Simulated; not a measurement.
Ribbons are cut from the relaxed GaN monolayer (P-6m2, bond 1.84 Å, gap on the mesh 2.33 eV); N counts dimer lines (armchair) or zigzag chains, and the edge energy is per length, the mean of both edges over the sheet.

Computed with DFT PBEsol, scalar-relativistic, plane waves, PAW.

Cutoff 420 eV, Gaussian smearing of 0.05 eV, energies at zero smearing, symmetry of each start kept, collinear spin where a moment is listed.

Question: Order these by edge energy, lowest first.
A. zigzag, N = 5, edge spins started parallel
B. zigzag, N = 5
C. armchair, N = 5

Answer: C (0.505 eV/Å), A (0.669 eV/Å), B (0.700 eV/Å).

```json
{"start": "zigzag, N = 5", "atoms": "10", "k mesh": "1×1×17", "edge energy (eV/Å)": "0.700", "period (Å)": "3.208", "gap on the mesh (eV)": "0", "size of the moment (μB per cell)": "-"}
{"start": "zigzag, N = 5, edge spins started parallel", "atoms": "10", "k mesh": "1×1×17", "edge energy (eV/Å)": "0.669", "period (Å)": "3.216", "gap on the mesh (eV)": "0", "size of the moment (μB per cell)": "1.77"}
{"start": "armchair, N = 5", "atoms": "10", "k mesh": "1×1×6", "edge energy (eV/Å)": "0.505", "period (Å)": "5.542", "gap on the mesh (eV)": "1.66", "size of the moment (μB per cell)": "-"}
```

Spin polarisation was left out for GaN (a zero moment there is imposed), and a magnetic state may lie lower.

Edges run without spin may have a lower magnetic state.

Cost: 3 runs of about 26 core-minutes in all, on Arm Neoverse V1 (shared hosts).